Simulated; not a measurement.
What a trial cell of BaBe4Te2 relaxes into

Computed with DFT PBE, scalar-relativistic, plane waves, PAW. Cutoff 420 eV, Γ-centred k mesh, Gaussian smearing, no spin polarisation in the final step.

The start puts BaBe4Te2 on the K2NiF4 structure type (I4/mmm, No. 139), with Ba in place of Ni, Te in place of K, Be in place of F, at a guessed volume.

```xyz
7
Lattice="-2.1377 2.1377 6.9719 2.1377 -2.1377 6.9719 2.1377 2.1377 -6.9719" Properties=species:S:1:pos:R:3 pbc="T T T"
Ba    0.0000    0.0000    0.0000
Be    0.0000    2.1377    0.0000
Be    2.1377    0.0000    0.0000
Be    0.0000    0.0000    2.1377
Be    0.0000    0.0000   11.8060
Te    0.0000    0.0000    4.9329
Te    0.0000    0.0000    9.0109
```

Cell and atoms relax at zero pressure; the relaxation can't lower the symmetry of the start. After a coarse first stage the cell is made exact in the group found at 0.06 Å.

Formation energies are uncorrected and refer to the elements' standard structures at the same level.

Problem. What does it relax into?

Solution. It keeps I4/mmm (No. 139), but not the shape of the type it started on. Conventional cell: a = 5.196 Å, c = 14.498 Å. Around Ba lie 4 Be at 2.60 Å; Be on Wyckoff site c (2 atoms of the primitive cell) has 2 Ba at 2.60 Å and 4 Te at 3.07 Å (next Be at 3.67 Å); around Be on Wyckoff site e (2 atoms of the primitive cell) lie 1 Te at 2.36 Å; Te has 1 Be at 2.36 Å.

```
Ba Be Te
1.0
    -2.59795    2.59795    7.24895
     2.59795   -2.59795    7.24895
     2.59795    2.59795   -7.24895
Ba Be Te
1 4 2
Direct
  0.00000 0.00000 0.00000
  0.50000 0.00000 0.50000
  0.00000 0.50000 0.50000
  0.22461 0.22461 0.00000
  0.77539 0.77539 0.00000
  0.38718 0.38718 0.00000
  0.61282 0.61282 0.00000
```

Problem. What are its volume, energy, density and gap?

Solution. The volume per atom is 27.96 Å³ and the density is 3.64 g/cm³. The energy over the elements is 1.28 eV/atom and the gap on the 10×10×10 mesh is 0 eV (a metal).

The final run used a 10×10×10 mesh on its 7-atom cell and 0.10 eV smearing. For metals, differences of a few meV/atom aren't resolved. Spin–orbit coupling is left out. A structure relaxed within its symmetry needn't be a true minimum.

Cost: 3 runs of about 7.7 core-minutes in all, on Arm Neoverse V1 (shared hosts).